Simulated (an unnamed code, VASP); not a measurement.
# Ca2H3 in VASP and in the unnamed code

```
CELL_PARAMETERS angstrom
3.22146 0.00000 0.00000
-1.61073 2.78987 0.00000
0.00000 0.00000 7.30158
ATOMIC_POSITIONS crystal
Ca 0.00000 0.00000 0.81676
Ca 0.00000 0.00000 0.18324
H 0.50000 0.00000 0.00000
H 0.00000 0.50000 0.00000
H 0.50000 0.50000 0.00000
```

Alike in both runs: task relaxation of cell and atoms; functional PBE; k mesh 6 × 6 × 4; occupations gaussian, width 0.1 eV; no spin polarisation.

|  | VASP | unnamed code |
| --- | --- | --- |
| version | VASP 6.6.1 | unnamed code |
| potentials or method | VASP PAW PBE potentials, release 64 (Ca_sv, H) | scalar-relativistic, plane waves, PAW |
| plane-wave cutoff (eV) | 600 | 420 |
| valence electrons in the cell | 23 | 23 |

```tsv
	VASP	unnamed code	unnamed code less VASP
gap on the k mesh at the Fermi level, each at its own relaxed structure (eV)	none	none	-
relaxed volume (Å³/atom)	17.84	17.80	-0.040
relaxed cell length with the largest relative difference (Å)	6.494	6.518	+0.0236
energy change over the relaxation (meV/atom)	-505	-503	+2.5
```

A gap of «none» marks a metal or a gap that the smearing closes.

Caveats: the k mesh is coarse (spacing up to 0.38 Å⁻¹), so the values aren't converged; the volume moved by over 15 % (VASP).

Run times:

- unnamed code: 14 s of wall time on 1 thread of an Arm Neoverse V2, started by `dft run input.yaml --threads 1 --pin off --max-ram 2048MiB --backend cpu --events-out ev --progress --plain --runs-dir out`.

Each time is that of a single run on a shared host, so it is rough. The unnamed code's time covers its whole relaxation, of 10 steps. The unnamed code was a development build. These times show the scale of the cost.
